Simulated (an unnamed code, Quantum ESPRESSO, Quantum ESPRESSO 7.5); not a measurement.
# honeycomb InP, 2 layers, AB stacking: capacitance across a vacuum gap

Aim: potential against charge for honeycomb InP, 2 layers, AB stacking facing a metal electrode, and the capacitance that follows.

Main program and level: Quantum ESPRESSO 7.5; plane-wave DFT, PBE, GBRV ultrasoft pseudopotentials (geometry by the unnamed code with PAW datasets; geometry under PBE-D3(BJ)).

## (1) Starting point

The cell holds 4 atoms: 2 P and 2 In. Cell: a = 4.250 Å, b = 4.250 Å, c = 20.300 Å, α = 90.0°, β = 90.0°, γ = 120.0°. It derives from InP. Vacuum lies along c.

This sheet is a model structure: its symmetry is held, and its stability is not tested here.

## (2) Geometry from the unnamed code

The geometry comes first, from a plane-wave PAW code, so that the later runs on this slab share one structure.

input.yaml reads:

```yaml
crystal:
  lattice:
    - [4.25, 0.0, 0.0]
    - [-2.125, 3.6806079661, 0.0]
    - [0.0, 0.0, 20.3]
  atoms:
    - { symbol: P, position: [0.6666666667, 0.3333333333, 0.39408867] }
    - { symbol: In, position: [0.3333333333, 0.6666666667, 0.4187192118] }
    - { symbol: P, position: [0.0, 0.0, 0.5812807882] }
    - { symbol: In, position: [0.6666666667, 0.3333333333, 0.60591133] }
kpoints:
  mp_grid: { grid: [6, 6, 1] }
hamiltonian:
  xc: pbe
  dispersion: d3bj
scf:
  occupations: { method: fermi_dirac, width: 0.05 }
  convergence: { dr2_threshold: 1.0e-08 }
efield:
  axis: 3
  dipole_correction: true
  ramp_position: 0.97
  ramp_width: 0.04
relax:
  f_tol: 0.01
  cell: { fix: [c, alpha, beta] }
output:
  write_potential: true
  write_density: true
  volumetric_format: npy
```

On the command line:

```sh
$ dft run input.yaml --threads 4 --pin off --max-ram 8192MiB --backend cpu --events-out ev --progress --plain --runs-dir out
```

Numbers of over 12 decimals in the logs are rounded to 6 here.

The program printed:

```text
Warning: relax.cell: scf.convergence.dr2_threshold = 1e-8 eV is looser than the 4e-10 eV advised for a relaxation that steers and ends on the stress (1e-10 eV for each atom of the cell: 4). What an SCF threshold leaves in a stress goes as its square root, and in the free energy as the threshold itself, and one threshold admits the most on a small cell: [figures from the program's tests cut] Set scf.convergence.dr2_threshold to 4e-10 eV or tighter. The threshold is an SCF's pass mark: one that does not reach it within its budget of iterations ends unconverged, or closes short of it on a stop that the run arms, and scf.convergence.dr2_threshold's page says what that costs each kind of run
Engine: dft, aarch64-unknown-linux-gnu
Pseudopotentials: kind: paw
Pseudopotential: P, paw, valence charge 5, recommended cutoff 420 eV (normal), P.paw
Pseudopotential: In, paw, valence charge 13, recommended cutoff 420 eV (normal), In.paw
Functional definition: PBE
  parameter kappa = 0.804
  parameter beta = 0.066725
  exchange = pbe_x(kappa = kappa, mu = beta*pi^2/3)
  correlation = pbe_c(beta = beta)
Crystal: 4 atoms, lattice volume = 317.544 Å³
Basis set: ecut = 420 eV, 6193 PW (Γ), exchange–correlation on 60×60×288 points (8 copies of the dense FFT grid, shifted against one another)
Bands: 22, of which v1, the nominal top of the filled ones, is band 18 counted from 1 (17 counted from 0)
Symmetry: 6 space group operations
Space group: P3m1 (ITA 156), of the structure as read, at distance tolerance 6.8e-5 Å
k-points: 7 of 36 (time reversal used)
Non-local potential: P, projectors of the file, l = 0: 2, l = 1: 2, l = 2: 2
Non-local potential: In, projectors of the file, l = 0: 2, l = 1: 2, l = 2: 2, l = 3: 2
PAW form: soft (Blöchl's): semilocal exchange-correlation on the pseudo side does not see the compensation charge
PAW one-centre angular grid: P, 110 points (default); XC on 64 Gauss nodes
PAW one-centre angular grid: In, 590 points (default); XC on 64 Gauss nodes
Initial density: superposition of atomic densities (neutral atoms: chi_scale 0, normalization atom), corrected by the library's trained network
Initial wavefunctions: pseudopotential atomic-orbital guess
Functional: x = pbe(κ = 0.804, μ = 0.219515), c = pbe(β = 0.066725)
SCF iter   1: F=—  HF=-12707.062598 eV  |F-HF|=—  |Δ(HF+E_count)|=         —  Δρ=2.13e-3  dr2=4.54e-2  ethr=1.77e-3  p=0.099 e·Å  D=5.66e-2 V/Å  ΔV_dip=-1.15 eV  dr2_dipole=9.98e-3  V_vac-E_F(+/−)=4.06/5.21 eV  ⟨swp⟩=8.9  Hψ=902  notcnv=0
efield: sawtooth ramp at fractional position 0.9700 (set: `efield.ramp_position`, or a place that a band, a saddle search or an elastic batch's reference lends), width 0.0400; the density the first Hamiltonian is built on has a dipole p = 0.099 e·Å; the dipole correction subtracts the counter field D = 5.66e-2 V/Å, which shifts the + side's vacuum level by -1.15 eV against the − side's; the planar-averaged density in the ramp window peaks in size at 2.1e-5 e/Å³
preconditioner: auto → Resta (q_TF=auto, 1.898 Å⁻¹)  ε∞=2.0  [insulator: Δε(μ)=0.820 eV  Ē_g=12.521 eV  σ=0.050 eV  W_gap=1.00  n_scr=42 (ndim 8)  ℏωp=12.5 eV  f_vac=0.595  D(μ)=0.00/eV (n_scr^D=0)  ε∞_Penn≈2.0  vacuum switching on, ρ_ref=1.1e-2 e/Å³]
SCF iter   2: F=—  HF=-12707.060153 eV  |F-HF|=—  |Δ(HF+E_count)|=   2.45e-3  Δρ=1.20e-3  dr2=2.04e-2  ethr=1.26e-4  p=0.153 e·Å  D=8.73e-2 V/Å  ΔV_dip=-1.77 eV  dr2_dipole=6.32e-3  V_vac-E_F(+/−)=3.73/5.50 eV  ⟨swp⟩=3.6  Hψ=401  notcnv=0
SCF iter   3: F=—  HF=-12707.057746 eV  |F-HF|=—  |Δ(HF+E_count)|=   2.41e-3  Δρ=5.99e-4  dr2=4.09e-3  ethr=5.66e-5  p=0.126 e·Å  D=7.19e-2 V/Å  ΔV_dip=-1.46 eV  dr2_dipole=9.69e-4  V_vac-E_F(+/−)=3.91/5.37 eV  ⟨swp⟩=2.4  Hψ=216  notcnv=0
SCF iter   4: F=—  HF=-12707.057776 eV  |F-HF|=—  |Δ(HF+E_count)|=   3.01e-5  Δρ=3.26e-4  dr2=7.17e-4  ethr=1.14e-5  p=0.134 e·Å  D=7.62e-2 V/Å  ΔV_dip=-1.55 eV  dr2_dipole=2.27e-5  V_vac-E_F(+/−)=3.87/5.42 eV  ⟨swp⟩=2.4  Hψ=195  notcnv=0
SCF iter   5: F=—  HF=-12707.057985 eV  |F-HF|=—  |Δ(HF+E_count)|=   2.09e-4  Δρ=1.17e-4  dr2=1.30e-4  ethr=1.99e-6  p=0.135 e·Å  D=7.72e-2 V/Å  ΔV_dip=-1.57 eV  dr2_dipole=2.29e-6  V_vac-E_F(+/−)=3.86/5.42 eV  ⟨swp⟩=2.6  Hψ=281  notcnv=0
SCF iter   6: F=—  HF=-12707.058024 eV  |F-HF|=—  |Δ(HF+E_count)|=   3.90e-5  Δρ=3.84e-5  dr2=6.23e-6  ethr=3.61e-7  p=0.136 e·Å  D=7.73e-2 V/Å  ΔV_dip=-1.57 eV  dr2_dipole=2.14e-9  V_vac-E_F(+/−)=3.86/5.43 eV  ⟨swp⟩=2.3  Hψ=216  notcnv=0
SCF iter   7: F=—  HF=-12707.057957 eV  |F-HF|=—  |Δ(HF+E_count)|=   6.67e-5  Δρ=1.21e-5  dr2=4.66e-7  ethr=1.73e-8  p=0.136 e·Å  D=7.72e-2 V/Å  ΔV_dip=-1.57 eV  dr2_dipole=1.90e-9  V_vac-E_F(+/−)=3.86/5.43 eV  ⟨swp⟩=2.0  Hψ=206  notcnv=0
SCF iter   8: F=—  HF=-12707.057958 eV  |F-HF|=—  |Δ(HF+E_count)|=   1.31e-6  Δρ=3.01e-6  dr2=3.02e-8  ethr=1.30e-9  p=0.135 e·Å  D=7.72e-2 V/Å  ΔV_dip=-1.57 eV  dr2_dipole=2.22e-9  V_vac-E_F(+/−)=3.86/5.43 eV  ⟨swp⟩=2.0  Hψ=281  notcnv=0
SCF iter   9: F=-12707.057958 eV  HF=-12707.057958 eV  |F-HF|=2.02e-9  |Δ(HF+E_count)|=   3.48e-8  Δρ=7.25e-7  dr2=2.13e-9  ethr=2.78e-11  p=0.135 e·Å  D=7.72e-2 V/Å  ΔV_dip=-1.57 eV  dr2_dipole=3.64e-10  V_vac-E_F(+/−)=3.86/5.43 eV  ⟨swp⟩=9.7  Hψ=1091  notcnv=0
SCF 1 converged in 9 iterations: F = -12707.057958 eV  dr2 = 2.13e-9
  greatest PAW one-centre occupation: 0.982 electrons in one spin orbital (limit 2), on the In atom at site 1 (counted from 0), in its partial waves of l = 2
relax step   1: F+E_penalty+E_count = -12707.05795839 eV  Δ(F+E_penalty+E_count) = +0.000e0 eV  max|allowed force component| = 1.065e-1 eV/Å  Δτ_max = 0.0000 Å  P = -0.607 GPa  Ω = 317.544 Å³  fix = [c, alpha, beta]  reactions: c -0.263 GPa  (9 SCF iters, accepted)
Crystal: 4 atoms, lattice volume = 310.775 Å³
Basis set: ecut = 420 eV, 5977 PW (Γ), exchange–correlation on 60×60×288 points (8 copies of the dense FFT grid, shifted against one another)
Initial density: handed on by an earlier stage of this run
Initial wavefunctions: those handed on with the density
iter 1 solved again at ethr=3.82e-4 eV; its pass at ethr=3.10e-3 eV (dr2=1.37e-1 eV) is discarded
SCF iter   1: F=—  HF=-12707.120300 eV  |F-HF|=—  |Δ(HF+E_count)|=         —  Δρ=5.94e-3  dr2=1.40e-1  ethr=3.82e-4  p=0.133 e·Å  D=7.72e-2 V/Å  ΔV_dip=-1.57 eV  dr2_dipole=4.41e-4  V_vac-E_F(+/−)=3.80/5.36 eV  ⟨swp⟩=1.7  Hψ=1194  notcnv=0
[...]
SCF iter   3: F=—  HF=-12707.099170 eV  |F-HF|=—  |Δ(HF+E_count)|=   2.55e-3  Δρ=1.57e-3  dr2=4.92e-3  ethr=8.15e-5  p=0.132 e·Å  D=7.69e-2 V/Å  ΔV_dip=-1.56 eV  dr2_dipole=8.01e-5  V_vac-E_F(+/−)=3.71/5.27 eV  ⟨swp⟩=2.4  Hψ=220  notcnv=0
SCF iter   4: F=—  HF=-12707.100627 eV  |F-HF|=—  |Δ(HF+E_count)|=   1.46e-3  Δρ=5.21e-4  dr2=2.48e-3  ethr=1.37e-5  p=0.140 e·Å  D=8.16e-2 V/Å  ΔV_dip=-1.66 eV  dr2_dipole=9.08e-4  V_vac-E_F(+/−)=3.68/5.34 eV  ⟨swp⟩=2.0  Hψ=198  notcnv=0
SCF iter   5: F=—  HF=-12707.100441 eV  |F-HF|=—  |Δ(HF+E_count)|=   1.86e-4  Δρ=1.67e-4  dr2=4.35e-4  ethr=6.90e-6  p=0.131 e·Å  D=7.61e-2 V/Å  ΔV_dip=-1.54 eV  dr2_dipole=1.35e-4  V_vac-E_F(+/−)=3.75/5.29 eV  ⟨swp⟩=2.4  Hψ=219  notcnv=0
SCF iter   6: F=—  HF=-12707.100399 eV  |F-HF|=—  |Δ(HF+E_count)|=   4.12e-5  Δρ=6.46e-5  dr2=2.69e-5  ethr=1.21e-6  p=0.132 e·Å  D=7.71e-2 V/Å  ΔV_dip=-1.57 eV  dr2_dipole=6.58e-6  V_vac-E_F(+/−)=3.74/5.31 eV  ⟨swp⟩=2.0  Hψ=178  notcnv=0
SCF iter   7: F=—  HF=-12707.100407 eV  |F-HF|=—  |Δ(HF+E_count)|=   7.56e-6  Δρ=1.66e-5  dr2=1.80e-6  ethr=7.48e-8  p=0.133 e·Å  D=7.74e-2 V/Å  ΔV_dip=-1.57 eV  dr2_dipole=3.88e-7  V_vac-E_F(+/−)=3.74/5.31 eV  ⟨swp⟩=2.0  Hψ=202  notcnv=0
SCF iter   8: F=—  HF=-12707.100334 eV  |F-HF|=—  |Δ(HF+E_count)|=   7.32e-5  Δρ=3.21e-6  dr2=4.88e-8  ethr=4.99e-9  p=0.133 e·Å  D=7.75e-2 V/Å  ΔV_dip=-1.57 eV  dr2_dipole=5.93e-9  V_vac-E_F(+/−)=3.74/5.31 eV  ⟨swp⟩=2.3  Hψ=245  notcnv=0
SCF iter   9: F=-12707.100334 eV  HF=-12707.100334 eV  |F-HF|=1.07e-10  |Δ(HF+E_count)|=   3.75e-8  Δρ=7.63e-7  dr2=1.76e-9  ethr=2.78e-11  p=0.133 e·Å  D=7.75e-2 V/Å  ΔV_dip=-1.57 eV  dr2_dipole=6.01e-12  V_vac-E_F(+/−)=3.74/5.31 eV  ⟨swp⟩=10.3  Hψ=1127  notcnv=0
SCF 2 converged in 9 iterations: F = -12707.100334 eV  dr2 = 1.76e-9
relax step   2: F+E_penalty+E_count = -12707.10033384 eV  Δ(F+E_penalty+E_count) = -4.238e-2 eV  max|allowed force component| = 4.330e-3 eV/Å  Δτ_max = 0.1910 Å  P = +0.024 GPa  Ω = 310.775 Å³  energy of the carried Pulay correction = +4.931e-4 eV  fix = [c, alpha, beta]  reactions: c +0.008 GPa  (9 SCF iters, accepted)
Initial wavefunctions: pseudopotential atomic-orbital guess (no wavefunctions were taken with the density)
iter 1 solved again at ethr=5.61e-7 eV; its pass at ethr=3.10e-3 eV (dr2=2.02e-4 eV) is discarded
SCF iter   1: F=—  HF=-12707.099868 eV  |F-HF|=—  |Δ(HF+E_count)|=         —  Δρ=2.13e-5  dr2=2.47e-7  ethr=5.61e-7  p=0.133 e·Å  D=7.75e-2 V/Å  ΔV_dip=-1.57 eV  dr2_dipole=2.88e-13  V_vac-E_F(+/−)=3.74/5.31 eV  ⟨swp⟩=4.1  Hψ=1391  notcnv=0
efield: sawtooth ramp at fractional position 0.9700 (set: `efield.ramp_position`, or a place that a band, a saddle search or an elastic batch's reference lends), width 0.0400; the density the first Hamiltonian is built on has a dipole p = 0.133 e·Å; the dipole correction subtracts the counter field D = 7.75e-2 V/Å, which shifts the + side's vacuum level by -1.57 eV against the − side's; the planar-averaged density in the ramp window peaks in size at 1.0e-7 e/Å³
eigensolver tolerance schedule: the retry pair's looser diagonalisation over-reported the residual by 817.73 of it (diagonalisation noise at 0.17 of the residual, at the tolerance the schedule requests for it); recorded, not acted on — ethr = c·dr2/N_el stays at c = 1.0e-1
preconditioner: auto → Resta (q_TF=auto, 1.905 Å⁻¹)  ε∞=2.0  [insulator: Δε(μ)=1.002 eV  Ē_g=12.589 eV  σ=0.050 eV  W_gap=1.00  n_scr=42 (ndim 8)  ℏωp=12.6 eV  f_vac=0.610  D(μ)=0.00/eV (n_scr^D=0)  ε∞_Penn≈2.0  vacuum switching on, ρ_ref=1.1e-2 e/Å³]
SCF iter   2: F=—  HF=-12707.099795 eV  |F-HF|=—  |Δ(HF+E_count)|=   7.25e-5  Δρ=9.77e-6  dr2=4.87e-8  ethr=6.86e-10  p=0.133 e·Å  D=7.75e-2 V/Å  ΔV_dip=-1.57 eV  dr2_dipole=4.32e-11  V_vac-E_F(+/−)=3.74/5.31 eV  ⟨swp⟩=3.6  Hψ=372  notcnv=0
SCF iter   3: F=-12707.099795 eV  HF=-12707.099795 eV  |F-HF|=1.88e-9  |Δ(HF+E_count)|=   7.91e-8  Δρ=2.08e-6  dr2=4.23e-9  ethr=2.78e-11  p=0.133 e·Å  D=7.75e-2 V/Å  ΔV_dip=-1.57 eV  dr2_dipole=2.05e-10  V_vac-E_F(+/−)=3.74/5.31 eV  ⟨swp⟩=13.0  Hψ=1238  notcnv=0
SCF 3 converged in 3 iterations: F = -12707.099795 eV  dr2 = 4.23e-9
relax step   3: F+E_penalty+E_count = -12707.09979536 eV  Δ(F+E_penalty+E_count) = +5.385e-4 eV  max|allowed force component| = 4.291e-3 eV/Å  Δτ_max = 0.0000 Å  P = +0.023 GPa  Ω = 310.775 Å³  fix = [c, alpha, beta]  reactions: c +0.008 GPa  stress off target by 3.14e-2 GPa on what of the cell is left free  SCF on the basis re-selected at this cell (its energy is not comparable with the rows above)  (3 SCF iters)
basis re-selected at this cell: Δ(F+E_penalty+E_count) = +5.385e-4 eV, ΔP = -0.000 GPa vs the last step (what re-selecting the basis moved, of the pressure what is left beyond the Pulay correction that the steps carried, after the strain that the cell walked since its last selection, with what the two solves' SCF thresholds leave and, on support functions, any second-order correction that the steps lacked; it is no m [...]
SCF converged after 3 iterations
Free energy (F): -12707.099795 eV
Harris-Foulkes:  -12707.099795 eV  (|F-HF|=1.88e-9)
Internal energy: -12707.099783 eV  (E = F + TS)
E sigma→0 (E₀):  -12707.099789 eV
Entropy (-TS):   -0.000012 eV (-0.003 meV/atom)
Fermi energy:    -0.716452 eV
Dipole field:    D = 0.077483 V/Å  (p = 0.133072 e·Å, saw-weighted, corrected)
Work function:   Φ+ = 3.7381 eV   Φ− = 5.3110 eV
Levels:          The Fermi level and band energies are counted from a zero that moves with the ramp; work functions are not
--- Per-component energies (eV) ---
  E_band       = -391.137341
  E_kinetic    = 622.612281
  E_local      = -15246.938040  (includes V_loc(G=0)·N_el)
  E_nonlocal   = 802.295951
  E_hartree    = 7185.107418
  E_xc         = -551.249286
  E_vxc        = -316.846833  (∫ρ·V_xc dr)
  E_paw        = -9448.437962  (= ΣΔE_a)
  E_vpaw       = -621.599428  (= ΣTr[D̂ρ^β])
  E_aug_tail   = 0.000059  (compensation charges beyond the density's cutoff)
  E_efield     = 0.005155  (sawtooth field / dipole correction)
  E_vefield    = -0.879609  (∫n·V_field dr)
  E_ewald      = 3930.325239
  E_disp       = -0.820600  (pairwise vdW)
  E_smearing   = -0.000012  (= −TS)
  E_closure    = -0.000000  (closes the sum)
  Σ components = -12707.099795   (vs F -12707.099795, Δ=0.00e0)
--- Forces (eV/Å), atoms counted from 1 ---
  atom   1  P     -0.00000000     0.00000000    -0.00229764
  atom   2  In     0.00000000    -0.00000000    -0.00429149
  atom   3  P     -0.00000000     0.00000000     0.00369842
  atom   4  In     0.00000000    -0.00000000     0.00288697
  max |Σ_I F_I| component: 3.75e-6 eV/Å
--- Stress (GPa, compression-positive) ---
        0.031402       0.000000       0.000000
        0.000000       0.031402      -0.000000
        0.000000      -0.000000       0.007568
  P = ⅓ Tr σ = 0.0235 GPa (0.235 kbar)
--- Band table (eV; the first three rows and the last of 7) ---
  k-point 0: bands = [... 14 lower, -1.9094, -1.9094, -1.2748, -1.2748, -0.2723, 0.0792, 1.8877, 3.0473]
  k-point 1: bands = [... 14 lower, -2.9859, -2.3503, -1.7858, -1.6475, 0.6421, 1.2365, 2.0213, 2.8436]
  k-point 2: bands = [... 14 lower, -3.0249, -3.0098, -2.2506, -1.4460, 0.2864, 1.2055, 1.6935, 2.7491]
  k-point 6: bands = [... 14 lower, -4.5934, -4.0325, -1.7201, -1.3185, 0.6068, 0.8148, 3.8102, 4.0716]
--- Relaxed structure (2 steps of the walk, 2 accepted, 1 SCFs on fresh bases) ---
  F+E_penalty+E_count = -12707.09979536 eV   max|allowed force component| = 4.291e-3 eV/Å   (the final SCF, on the basis selected at the relaxed cell)
  cell:  # Å, volume = 310.7749 Å³
    - [4.204454, 0.0, 0]
    - [-2.102227, 3.641164, 0]
    - [0, 0, 20.3]
  atoms:
    - { symbol: P, position: [0.666667, 0.333333, 0.402084] }
    - { symbol: In, position: [0.333333, 0.666667, 0.428129] }
    - { symbol: P, position: [-2.6342365216974583e-17, -1.8503717076008884e-17, 0.572193] }
    - { symbol: In, position: [0.666667, 0.333333, 0.597594] }
```

Wall time 4.5 s (4 threads of Arm Neoverse V2, shared host); peak memory 0.55 GiB.

Relaxation path:

```tsv
step	energy less that of the first step (eV)	largest force component (eV/Å)	pressure (GPa)	volume (Å³)
1	0.0000	0.1065	-0.61	317.54
2	-0.0424	0.0043	0.02	310.77
3*	-0.0418	0.0043	0.02	310.77
```

Relaxation steps marked * repeat the geometry before them on a plane-wave basis chosen anew for their cell, so energy and pressure can jump there.

```tsv
cell as run	before	after	change
a (Å)	4.250	4.204	-1.1 %
b (Å)	4.250	4.204	-1.1 %
```

The atoms that moved most (Å, along periodic axes as changes of fractional coordinates times the final cell, across vacuum about the mean position):

```tsv
atom	dx	dy	dz	length
In2	0.000	0.000	0.191	0.191
P3	0.000	0.000	-0.184	0.184
In4	0.000	0.000	-0.169	0.169
P1	0.000	0.000	0.162	0.162
```

The relaxed structure:

```xyz
4
Lattice="4.2045 0.0000 0.0000 -2.1022 3.6412 0.0000 0.0000 0.0000 20.3000" Properties=species:S:1:pos:R:3
P     2.1022    1.2137    8.1623
In    0.0000    2.4274    8.6910
P     0.0000    0.0000   11.6155
In    2.1022    1.2137   12.1312
```

This step gave:

- free energy: -12707.0998 eV
- Fermi energy: -0.7165 eV
- gap by band count: 1.002 eV
- symmetry operations: 6
- dipole along the normal: 0.1331 e·Å
- vacuum level at the upper face over a Fermi level inside the gap: 3.738 eV
- vacuum level at the lower face over a Fermi level inside the gap: 5.311 eV

[end of part 1 of 4]

[Logs are printed without paths, hosts, clocks, repeated set-up lines and the standing remarks that a program may print on its own settings, such as how far it seeks lower states.]

[Hosts, paths, dates, database ids (printed as entryN), source tags and the programs' standing remarks are cut or masked in the printed files.]

[Maps of the electrostatic potential energy from the unnamed code leave out the sawtooth potential of an applied field or a dipole correction, so their vacuum need not be flat; planar profiles and work functions include it.]
